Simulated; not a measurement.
Input file:

```yaml
crystal:
  lattice:
    - [3.6976102503, 0.0, 0.0]
    - [-1.8488051251, 3.0497375334, 0.0]
    - [0.0, 0.0, 30.0]
  atoms:
    - { symbol: "Y", position: [0.3333333333, 0.6666666667, 0.5451509405] }
    - { symbol: "Y", position: [0.6666666667, 0.3333333333, 0.4548490595] }
    - { symbol: C, position: [0.0, 0.0, 0.5] }
  periodic: [true, true, false]
basis:
  ecutwfc: 420
kpoints:
  mp_grid: { grid: [15, 15, 1] }
  band_path:
    path:
      - [0, 0, 0]
      - [0.5, 0, 0]
      - [0.333333333333, 0.333333333333, 0]
      - [0, 0, 0]
    npoints: 8
hamiltonian:
  xc: pbe
  dispersion: d3bj
scf:
  occupations: { method: gaussian, width: 0.1 }
output:
  forces: true
  stress: true
  eigenvalues: true
relax:
  adjacent_minimum: "off"
  f_tol: 0.01
  max_steps: 40
```

It can be run as
```bash
dft run input.yaml --threads 1 --pin off --backend cpu --events-out ev --progress --plain --runs-dir out  # memory cap (--max-ram) not shown
```

Method: DFT PBE+D3(BJ), scalar-relativistic, plane waves, PAW.

Part of what the program printed, abridged:

```
Warning: output.stress: scf.convergence.dr2_threshold = 1e-7 eV (the SCF's general default) is looser than the 3e-10 eV advised for a printed stress (1e-10 eV for each atom of the cell: 3). ...
Pseudopotentials: kind: paw
Pseudopotential: Y, paw, valence charge 11, recommended cutoff 420 eV (normal)
Pseudopotential: C, paw, valence charge 4, recommended cutoff 420 eV (normal)
Functional definition: PBE
Crystal: 3 atoms, lattice volume = 338.302 Å³
Basis set: ecut = 420 eV, 6577 PW (Γ), exchange–correlation on 50×48×432 points (8 copies of the dense FFT grid, shifted against one another)
Bands: 17, of which v1, the nominal top of the filled ones, is band 13 counted from 1 (12 counted from 0)
Symmetry: 4 space group operations
Space group: C2/m (ITA 12), of the structure as read, at distance tolerance 7.0e-5 Å
k-points: 64 of 225
Initial density: superposition of atomic densities (neutral atoms: chi_scale 0, normalization atom), corrected by the library's trained network
Initial wavefunctions: pseudopotential atomic-orbital guess
Functional: x = pbe(κ = 0.804, μ = 0.21951497), c = pbe(β = 0.06672455)
SCF iter   1: F=—  HF=-7948.640707 eV  |F-HF|=—  |Δ(HF+E_count)|=         —  Δρ=2.21e-3  dr2=4.47e-2  ethr=1.77e-3  ⟨swp⟩=9.4  Hψ=7942  notcnv=0
SCF iter   2: F=—  HF=-7948.638747 eV  |F-HF|=—  |Δ(HF+E_count)|=   1.96e-3  Δρ=1.58e-3  dr2=1.33e-2  ethr=1.72e-4  ⟨swp⟩=3.7  Hψ=2927  notcnv=0
SCF iter   3: F=—  HF=-7948.636460 eV  |F-HF|=—  |Δ(HF+E_count)|=   2.29e-3  Δρ=2.77e-4  dr2=9.56e-4  ethr=5.12e-5  ⟨swp⟩=2.9  Hψ=2022  notcnv=0
SCF iter   4: F=—  HF=-7948.636714 eV  |F-HF|=—  |Δ(HF+E_count)|=   2.54e-4  Δρ=9.17e-5  dr2=9.52e-5  ethr=3.68e-6  ⟨swp⟩=2.8  Hψ=2046  notcnv=0
SCF iter   5: F=—  HF=-7948.636742 eV  |F-HF|=—  |Δ(HF+E_count)|=   2.78e-5  Δρ=5.68e-5  dr2=1.95e-5  ethr=3.66e-7  ⟨swp⟩=3.2  Hψ=2173  notcnv=0
SCF iter   6: F=-7948.636743 eV  HF=-7948.636743 eV  |F-HF|=5.56e-7  |Δ(HF+E_count)|=   6.70e-7  Δρ=1.38e-5  dr2=8.89e-7  ethr=9.62e-9  ⟨swp⟩=9.0  Hψ=7563  notcnv=0
SCF iter   7: F=-7948.636744 eV  HF=-7948.636743 eV  |F-HF|=1.06e-7  |Δ(HF+E_count)|=   7.90e-7  Δρ=3.06e-6  dr2=4.46e-8  ethr=3.42e-9  ⟨swp⟩=2.9  Hψ=4394  notcnv=0
SCF 1 converged in 7 iterations: F = -7948.636744 eV  dr2 = 4.46e-8
relax step   1: F+E_penalty+E_count = -7948.63674357 eV  Δ(F+E_penalty+E_count) = +0.000e0 eV  max|allowed force component| = 3.170e-1 eV/Å  Δτ_max = 0.0000 Å  (7 SCF iters, dr2 threshold 2.50e-6 eV, accepted)
Initial density: handed on by an earlier stage of this run
Initial wavefunctions: those handed on with the density
SCF iter   1: F=—  HF=-7948.622973 eV  |F-HF|=—  |Δ(HF+E_count)|=         —  Δρ=6.55e-3  dr2=5.64e-1  ethr=2.19e-3  ⟨swp⟩=2.0  Hψ=5819  notcnv=0
SCF iter   2: F=—  HF=-7948.549368 eV  |F-HF|=—  |Δ(HF+E_count)|=   7.36e-2  Δρ=2.98e-3  dr2=8.71e-2  ethr=2.17e-3  ⟨swp⟩=4.5  Hψ=2490  notcnv=0
SCF iter   3: F=—  HF=-7948.539645 eV  |F-HF|=—  |Δ(HF+E_count)|=   9.72e-3  Δρ=9.75e-4  dr2=8.38e-3  ethr=3.35e-4  ⟨swp⟩=3.6  Hψ=2815  notcnv=0
SCF iter   4: F=—  HF=-7948.538709 eV  |F-HF|=—  |Δ(HF+E_count)|=   9.36e-4  Δρ=3.34e-4  dr2=5.72e-4  ethr=3.22e-5  ⟨swp⟩=3.3  Hψ=2395  notcnv=0
SCF iter   5: F=—  HF=-7948.538911 eV  |F-HF|=—  |Δ(HF+E_count)|=   2.01e-4  Δρ=9.12e-5  dr2=6.89e-5  ethr=2.20e-6  ⟨swp⟩=2.8  Hψ=1727  notcnv=0
SCF iter   6: F=—  HF=-7948.538924 eV  |F-HF|=—  |Δ(HF+E_count)|=   1.37e-5  Δρ=3.91e-5  dr2=1.17e-5  ethr=2.65e-7  ⟨swp⟩=2.6  Hψ=2067  notcnv=0
SCF iter   7: F=-7948.538924 eV  HF=-7948.538924 eV  |F-HF|=6.39e-8  |Δ(HF+E_count)|=   7.03e-7  Δρ=1.07e-5  dr2=1.74e-6  ethr=2.42e-8  ⟨swp⟩=12.5  Hψ=7248  notcnv=0
SCF 2 converged in 7 iterations: F = -7948.538924 eV  dr2 = 1.74e-6
relax step   2: F+E_penalty+E_count = -7948.53892354 eV  Δ(F+E_penalty+E_count) = +9.782e-2 eV  max|allowed force component| = 1.110e0 eV/Å  Δτ_max = 0.1200 Å  (7 SCF iters, dr2 threshold 6.28e-6 eV, rejected (line search))
SCF iter   1: F=—  HF=-7948.694791 eV  |F-HF|=—  |Δ(HF+E_count)|=         —  Δρ=5.12e-3  dr2=3.22e-1  ethr=1.23e-3  ⟨swp⟩=2.0  Hψ=5658  notcnv=0
SCF iter   2: F=—  HF=-7948.651403 eV  |F-HF|=—  |Δ(HF+E_count)|=   4.34e-2  Δρ=2.52e-3  dr2=4.77e-2  ethr=1.23e-3  ⟨swp⟩=4.0  Hψ=2471  notcnv=0
SCF iter   3: F=—  HF=-7948.644875 eV  |F-HF|=—  |Δ(HF+E_count)|=   6.53e-3  Δρ=6.06e-4  dr2=3.22e-3  ethr=1.83e-4  ⟨swp⟩=3.0  Hψ=2789  notcnv=0
SCF iter   4: F=—  HF=-7948.644556 eV  |F-HF|=—  |Δ(HF+E_count)|=   3.20e-4  Δρ=2.28e-4  dr2=2.27e-4  ethr=1.24e-5  ⟨swp⟩=2.9  Hψ=2123  notcnv=0
SCF iter   5: F=—  HF=-7948.644572 eV  |F-HF|=—  |Δ(HF+E_count)|=   1.63e-5  Δρ=5.86e-5  dr2=2.52e-5  ethr=8.73e-7  ⟨swp⟩=3.3  Hψ=2231  notcnv=0
SCF iter   6: F=—  HF=-7948.644682 eV  |F-HF|=—  |Δ(HF+E_count)|=   1.10e-4  Δρ=2.28e-5  dr2=5.63e-6  ethr=9.69e-8  ⟨swp⟩=3.0  Hψ=2008  notcnv=0
SCF iter   7: F=—  HF=-7948.644681 eV  |F-HF|=—  |Δ(HF+E_count)|=   4.61e-7  Δρ=6.41e-6  dr2=6.51e-7  ethr=2.17e-8  ⟨swp⟩=2.7  Hψ=1766  notcnv=0
SCF iter   8: F=-7948.644681 eV  HF=-7948.644681 eV  |F-HF|=2.84e-8  |Δ(HF+E_count)|=   3.16e-7  Δρ=2.31e-6  dr2=4.76e-8  ethr=3.85e-10  ⟨swp⟩=10.9  Hψ=7124  notcnv=0
SCF 3 converged in 8 iterations: F = -7948.644681 eV  dr2 = 4.76e-8
relax step   3: F+E_penalty+E_count = -7948.64468147 eV  Δ(F+E_penalty+E_count) = -7.938e-3 eV  max|allowed force component| = 4.728e-2 eV/Å  Δτ_max = 0.0296 Å  (8 SCF iters, accepted)
SCF iter   1: F=—  HF=-7948.644847 eV  |F-HF|=—  |Δ(HF+E_count)|=         —  Δρ=2.15e-4  dr2=4.65e-4  ethr=2.29e-5  ⟨swp⟩=1.8  Hψ=2182  notcnv=0
SCF iter   2: F=—  HF=-7948.644778 eV  |F-HF|=—  |Δ(HF+E_count)|=   6.94e-5  Δρ=1.17e-4  dr2=8.59e-5  ethr=1.79e-6  ⟨swp⟩=3.4  Hψ=2340  notcnv=0
SCF iter   3: F=—  HF=-7948.644879 eV  |F-HF|=—  |Δ(HF+E_count)|=   1.01e-4  Δρ=1.99e-5  dr2=3.02e-6  ethr=3.30e-7  ⟨swp⟩=3.3  Hψ=2047  notcnv=0
SCF iter   4: F=—  HF=-7948.644879 eV  |F-HF|=—  |Δ(HF+E_count)|=   2.22e-7  Δρ=8.27e-6  dr2=3.09e-7  ethr=1.16e-8  ⟨swp⟩=3.6  Hψ=2424  notcnv=0
SCF iter   5: F=-7948.644879 eV  HF=-7948.644879 eV  |F-HF|=2.38e-9  |Δ(HF+E_count)|=   1.39e-7  Δρ=1.89e-6  dr2=3.94e-8  ethr=5.37e-10  ⟨swp⟩=9.5  Hψ=6387  notcnv=0
SCF 4 converged in 5 iterations: F = -7948.644879 eV  dr2 = 3.94e-8
relax step   4: F+E_penalty+E_count = -7948.64487913 eV  Δ(F+E_penalty+E_count) = -1.977e-4 eV  max|allowed force component| = 7.244e-3 eV/Å  Δτ_max = 0.0039 Å  (5 SCF iters, dr2 threshold 1.40e-7 eV, accepted)
SCF iter   1: F=—  HF=-7948.644882 eV  |F-HF|=—  |Δ(HF+E_count)|=         —  Δρ=1.89e-6  dr2=3.95e-8  ethr=1.50e-10  ⟨swp⟩=1.2  Hψ=3722  notcnv=0
SCF iter   2: F=-7948.644879 eV  HF=-7948.644879 eV  |F-HF|=2.60e-9  |Δ(HF+E_count)|=   3.29e-6  Δρ=1.00e-6  dr2=1.28e-8  ethr=1.50e-10  ⟨swp⟩=5.7  Hψ=4659  notcnv=0
SCF 5 converged in 2 iterations: F = -7948.644879 eV  dr2 = 1.28e-8
relax step   5: F+E_penalty+E_count = -7948.64487914 eV  Δ(F+E_penalty+E_count) = -6.318e-9 eV  max|allowed force component| = 7.234e-3 eV/Å  Δτ_max = 0.0000 Å  (2 SCF iters, accepted)
SCF converged after 2 iterations
Free energy (F): -7948.644879 eV
Harris-Foulkes:  -7948.644879 eV  (|F-HF|=2.60e-9)
Internal energy: -7948.626841 eV  (E = F + TS)
E sigma→0 (E₀):  -7948.635860 eV
Entropy (-TS):   -0.018038 eV (-6.013 meV/atom)
Fermi energy:    -3.832985 eV
--- Per-component energies (eV) ---
  E_band       = -570.562468
  E_kinetic    = 697.292693
  E_local      = -33594.634746  (includes V_loc(G=0)·N_el)
  E_nonlocal   = 126.763710
  E_hartree    = 16384.783347
  E_xc         = -394.395909
  E_vxc        = -457.287309  (∫ρ·V_xc dr)
  E_paw        = -5749.237295  (= ΣΔE_a)
  E_vpaw       = -112.247570  (= ΣTr[D̂ρ^β])
  E_aug_tail   = 0.000011  (compensation charges beyond the density's cutoff)
  E_ewald      = 14581.362732
  E_disp       = -0.561385  (pairwise vdW)
  E_smearing   = -0.018038  (= −TS)
--- Forces (eV/Å), atoms counted from 1 ---
  atom   1  Y      0.00000000    -0.00723376     0.00095398
  atom   2  Y      0.00000000     0.00723376    -0.00095398
  atom   3  C      0.00000000     0.00000000     0.00000000
--- 2D stress c σ (N/m, compression-positive) ---
       -3.690149       0.000000       0.000000
        0.000000      -0.829086       0.000000
        0.000000       0.000000       0.000000
  P = ½ c Tr σ = -2.2596 N/m
--- Band table (eV; the first three rows and the last of 64) ---
  k-point 0: bands = ["-46.2465", "-46.1761", "-26.6266", "-26.1108", "-26.0665", "-26.0441", "-26.0000", "-25.9766", "-13.2766", "-7.7771", "-5.6652", "-5.3467", "-4.9404", "-4.1335", "-2.4157", "-2.2085", "-1.6806"]
  k-point 1: bands = ["-46.2436", "-46.1747", "-26.6206", "-26.1249", "-26.0756", "-26.0541", "-26.0025", "-25.9966", "-13.2407", "-7.6807", "-5.6445", "-5.6314", "-4.6797", "-4.1203", "-2.3687", "-2.1270", "-1.9387"]
  k-point 2: bands = ["-46.2354", "-46.1707", "-26.6041", "-26.1769", "-26.0998", "-26.0732", "-26.0482", "-26.0106", "-13.1441", "-7.4102", "-6.0170", "-5.5940", "-4.3696", "-4.0561", "-2.5254", "-2.2286", "-1.8959"]
  k-point 63: bands = ["-46.1880", "-46.1576", "-26.5449", "-26.4318", "-26.3399", "-26.1818", "-26.1306", "-26.0940", "-12.7155", "-6.6448", "-5.9434", "-5.6267", "-3.7881", "-3.5584", "-2.9636", "-2.4759", "-1.1483"]
--- Relaxed structure (5 steps of the walk, 4 accepted, 0 SCFs on fresh bases) ---
  F+E_penalty+E_count = -7948.64487914 eV   max|allowed force component| = 7.234e-3 eV/Å
  cell:  # Å, volume = 338.3022 Å³
    - [3.6976102503, 0.0, 0.0]
    - [-1.84880512, 3.04973753, 0.0]
    - [0.0, 0.0, 30.0]
  atoms:
    - { symbol: Y, position: [0.33336012, 0.66672025, 0.54429209] }
    - { symbol: Y, position: [0.66663987, 0.33327974, 0.45570790] }
    - { symbol: C, position: [0.0, 0.0, 0.5] }
```

The relaxation met its thresholds.

Timing: the PBE+D3(BJ) relaxation behind this (3 atoms in its input) took 84 s of wall time on one thread (processor not recorded). The program was a development build.
